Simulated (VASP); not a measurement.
# SrO: self-consistent run

SrO, I4mm (no. 107), 2 atoms in the cell. SCAN; PAW potentials Sr_sv, O (PBE set).

The cell is changed on purpose: last atom moved by 0.05 Å along z, cell strained by -1.0% along z.

What the run is for: stress.

## Input

INCAR:
```
METAGGA = SCAN ; ISMEAR = 0
SIGMA = 0.03 ; LWAVE = F
LCHARG = F ; ISIF = 2
PREC = Accurate ; LASPH = T
LREAL = F ; ALGO = Normal
EDIFF = 1E-7 ; NELM = 120
GGA_COMPAT = F ; ENCUT = 840
EFERMI = MIDGAP ; LMIXTAU = T
KPAR = 2 ; NBANDS = 28
```

KPOINTS:
```
Automatic mesh
0
Gamma
  15 15 15
  0 0 0
```

POSCAR:
```
SrO
1.0
    0.0000000000      2.5663000000      2.5406370000
    2.5663000000      0.0000000000      2.5406370000
    2.5663000000      2.5663000000      0.0000000000
Sr O
1 1
Direct
    0.5000000000      0.5000000000      0.5000000000
    0.0097416500      0.0097416500     -0.0097416500
```

Commands:
```
cat potpaw_PBE.64/Sr_sv/POTCAR potpaw_PBE.64/O/POTCAR > POTCAR
mpirun -np 2 vasp_std > vasp.out
```

## Result

- Pressure (GPa): 2.76
- Gap on the mesh (eV): 3.693
- Fermi level (eV): 3.257

Levels at the zone centre (eV from the valence top there):

| 1 | 2 | 3 |
|---|---|---|
| -0.042 | 0.000 | 4.686 |

The largest force is 0.161 eV/A.

VASP 6.6.1 took 911 s on 2 cores (Intel Xeon Platinum 8488C (Sapphire Rapids)), a shared host.
